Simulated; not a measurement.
An added B started as a split pair with a Zn atom in spinel ZnAl2O4, 57 atoms, charge 0

Theory: DFT, PBEsol, PAW, plane waves.

Command:

```sh
dft run in.yaml --threads 8 --pin off --max-ram 13300MiB --runs-dir r --events-out ev --progress --plain
```

The input less its lattice and atoms (starting moments on atoms near the defect: 1 μB in all):

```yaml
crystal:
  symmetry: { detect: false }
kpoints:
  mp_grid: { grid: [1, 1, 1], shift: [0.25, 0.25, 0.25] }
hamiltonian:
  xc: pbesol
magnetization:
  spin_polarized: true
scf:
  occupations: { method: fermi_dirac, width: 0.01 }
relax:
  f_tol: 0.03
  max_steps: 80
  escape_saddle: false
  adjacent_minimum: "off"
output:
  forces: true
  eigenvalues: true
  populations: true
```

Start:

```xyz
57
Lattice="8.0908 0.0000 0.0000 0.0000 8.0908 0.0000 0.0000 0.0000 8.0908" Properties=species:S:1:pos:R:3 pbc="T T T"
Zn    6.3016    2.2273    3.0580
Zn    3.0300    7.0728    3.0006
Zn    3.0196    3.0324    7.0832
Zn    1.0231    0.9942    0.9962
Zn    7.0589    7.0972    7.0532
Zn    5.0726    5.0491    1.0024
Zn    5.1034    1.0350    5.0672
Zn    0.9885    5.0695    5.0532
Al    4.0424    0.0069    8.0851
Al    6.0658    1.9848    0.0142
Al    6.0217    0.0183    2.0199
Al    0.0202    4.0526    8.0820
Al    1.9689    6.0764    8.0644
Al    0.0089    0.0093    4.0333
Al    4.0553    4.0419    4.0448
Al    2.0045    2.0057    4.0384
Al    2.0343    4.0471    2.0229
Al    4.0304    2.0576    2.0386
Al    6.0515    6.0705    4.0169
Al    2.0186    0.0224    6.1141
Al    6.0518    4.0486    6.0744
Al    0.0120    6.0880    2.0096
Al    8.0609    1.9899    6.0679
Al    4.0446    6.0503    6.0996
O     4.1540    0.1596    1.9436
O     5.9604    1.9450    1.9299
O     4.1253    1.8936    0.0884
O     5.9588    0.1228    0.1144
O     0.0833    4.1494    1.9265
O     1.9063    5.9465    1.9204
O     0.1004    5.9615    0.1125
O     1.8945    4.1410    0.1048
O     0.1323    0.0815    5.9665
O     1.8767    1.9260    5.9611
O     0.1649    1.9160    4.1465
O     1.9035    0.0921    4.1592
O     2.1102    2.1575    2.1556
O     3.9398    3.9376    2.1612
O     3.9406    2.1430    3.8885
O     2.1248    3.9498    3.9135
O     4.1514    4.1672    5.9440
O     5.9775    5.9548    5.9559
O     4.1740    5.9439    4.1624
O     5.9650    4.1318    4.1186
O     6.1820    6.1778    2.1568
O     7.9722    7.9799    2.1366
O     7.9547    6.2001    3.9428
O     6.1923    7.9827    3.9347
O     6.1572    2.1727    6.1870
O     7.9723    3.9318    6.1882
O     7.9481    2.1273    8.0012
O     6.1251    3.9272    7.9895
O     2.1600    6.1729    6.2082
O     3.9250    7.9262    6.1431
O     3.9492    6.1789    7.9721
O     2.1509    7.9610    7.9664
B     7.8973    3.8171    3.0416
```

Steps:

| step | energy less the first (eV) | largest force component (eV/Å) |
| --- | --- | --- |
| start | 0.000 | 62.981 |
| 1 | -11.561 | 16.409 |
| 2 | -14.427 | 5.592 |
| 3 | -15.277 | 2.462 |
| 4 | -15.597 | 0.480 |
| 5 | -15.623 | 0.780 |
| 6 | -15.632 | 0.122 |
| 7 | -15.636 | 0.013 |
| 8 | -15.636 | 0.013 |

A structure on the way, about -15.60 eV from the start:

```
Zn Al O B
1.0
     8.09081    0.00000    0.00000
     0.00000    8.09081    0.00000
     0.00000    0.00000    8.09081
Zn Al O B
8 16 32 1
Cartesian
  6.6717 2.6193 3.3454
  3.0240 7.0718 3.0633
  3.0158 3.0027 7.0718
  1.0113 1.0297 0.9945
  7.0409 7.0664 7.0679
  5.0703 5.0616 0.9931
  5.0092 0.9683 5.1000
  0.9196 4.9664 4.9111
  4.0167 8.0654 8.0777
  6.0457 2.0065 0.0109
  6.0056 8.0426 2.0035
  0.0102 4.0646 8.0035
  2.0131 6.0634 8.0417
  8.0648 8.0905 4.0848
  4.0463 4.0222 4.0826
  2.0082 2.0025 4.0544
  2.1810 4.0890 1.9771
  3.9905 1.9682 2.0035
  6.0436 6.0585 4.0524
  1.9931 8.0507 6.0589
  6.0301 4.0500 6.1144
  0.0364 6.2323 1.9733
  0.0013 1.9876 6.1181
  4.0022 6.0404 6.0589
  4.1041 0.0651 1.8863
  5.8483 1.8104 1.8897
  4.1316 1.8810 0.0994
  5.9232 0.0926 0.0996
  0.2473 4.3106 1.7574
  1.9437 5.9931 1.8849
  0.1058 5.9823 0.0846
  1.9261 4.1549 0.0884
  0.1019 0.0756 6.0113
  1.9124 1.8809 5.9699
  0.1175 1.7849 4.2766
  1.9048 0.0948 4.1617
  2.1197 2.1528 2.1184
  3.9969 3.9057 2.1153
  3.9426 2.0845 3.9247
  2.2485 3.8903 3.9163
  4.1184 4.1481 6.0081
  5.9232 5.9606 5.9686
  4.1394 5.9533 4.1608
  5.8333 4.1656 4.2700
  6.1923 6.1752 2.1163
  7.9449 8.0482 2.1180
  7.9316 6.2934 3.9144
  6.1287 7.9931 3.9246
  6.1577 2.1156 6.1949
  7.9536 3.9099 6.1866
  7.9645 2.1485 7.9992
  6.1866 3.9239 7.9956
  2.0867 6.1344 6.1389
  3.8942 7.9429 6.1813
  3.9095 6.1620 7.9672
  2.1129 7.9608 7.9684
  8.0155 3.9719 3.0215
```

End:

```xyz
57
Lattice="8.0908 0.0000 0.0000 0.0000 8.0908 0.0000 0.0000 0.0000 8.0908" Properties=species:S:1:pos:R:3 pbc="T T T"
Zn    6.6946    2.6525    3.3412
Zn    3.0251    7.0746    3.0569
Zn    3.0128    3.0009    7.0727
Zn    1.0186    1.0322    0.9954
Zn    7.0419    7.0625    7.0727
Zn    5.0732    5.0683    0.9952
Zn    5.0142    0.9729    5.0996
Zn    0.9061    4.9559    4.9017
Al    4.0165    8.0662    8.0788
Al    6.0458    2.0047    0.0068
Al    6.0155    8.0537    2.0069
Al    0.0074    4.0572    8.0056
Al    2.0127    6.0624    8.0379
Al    8.0681    8.0862    4.0837
Al    4.0371    4.0267    4.0835
Al    2.0172    1.9963    4.0546
Al    2.1785    4.0892    1.9712
Al    4.0037    1.9745    2.0069
Al    6.0376    6.0670    4.0543
Al    1.9915    8.0482    6.0594
Al    6.0253    4.0442    6.1097
Al    0.0392    6.2284    1.9706
Al    8.0855    1.9838    6.1098
Al    3.9987    6.0410    6.0593
O     4.1090    0.0681    1.8870
O     5.8641    1.8232    1.8829
O     4.1303    1.8844    0.1022
O     5.9253    0.0893    0.1022
O     0.2234    4.2740    1.7734
O     1.9337    5.9833    1.8860
O     0.1101    5.9721    0.0921
O     1.9223    4.1597    0.0925
O     0.1009    0.0761    6.0080
O     1.9049    1.8815    5.9666
O     0.1143    1.7851    4.2654
O     1.9046    0.0967    4.1579
O     2.1238    2.1572    2.1244
O     3.9968    3.9096    2.1188
O     3.9424    2.0879    3.9212
O     2.2389    3.8871    3.9142
O     4.1177    4.1504    6.0078
O     5.9228    5.9544    5.9664
O     4.1381    5.9541    4.1577
O     5.8271    4.1638    4.2649
O     6.1979    6.1739    2.1241
O     7.9506    8.0465    2.1189
O     7.9281    6.2880    3.9138
O     6.1292    7.9919    3.9213
O     6.1559    2.1147    6.1974
O     7.9485    3.9073    6.1842
O     7.9621    2.1429    7.9961
O     6.1839    3.9211    7.9959
O     2.0855    6.1349    6.1357
O     3.8955    7.9450    6.1812
O     3.9119    6.1616    7.9664
O     2.1121    7.9615    7.9665
B     8.0319    3.9905    3.0545
```

The run converged.

Time: 36 s of wall time on a shared host.

(1) How much energy did the relaxation gain, and which atom moved most?

The moment started at 1 μB and ended at 1.0 μB; no other spin state is shown. The one k point has no symmetry partners, which can distort the end along one axis.

## Answers

(1) 15.64 eV in 8 steps, from a start with small random displacements (neighbours that lie too close to an added atom are first pushed off); atom 1 (Zn) moved 0.64 Å, the median atom 0.06 Å (drift of the whole cell removed).

Hardware: 8 threads of Intel Xeon 6975P-C. The machine was shared, and the program was a development build.
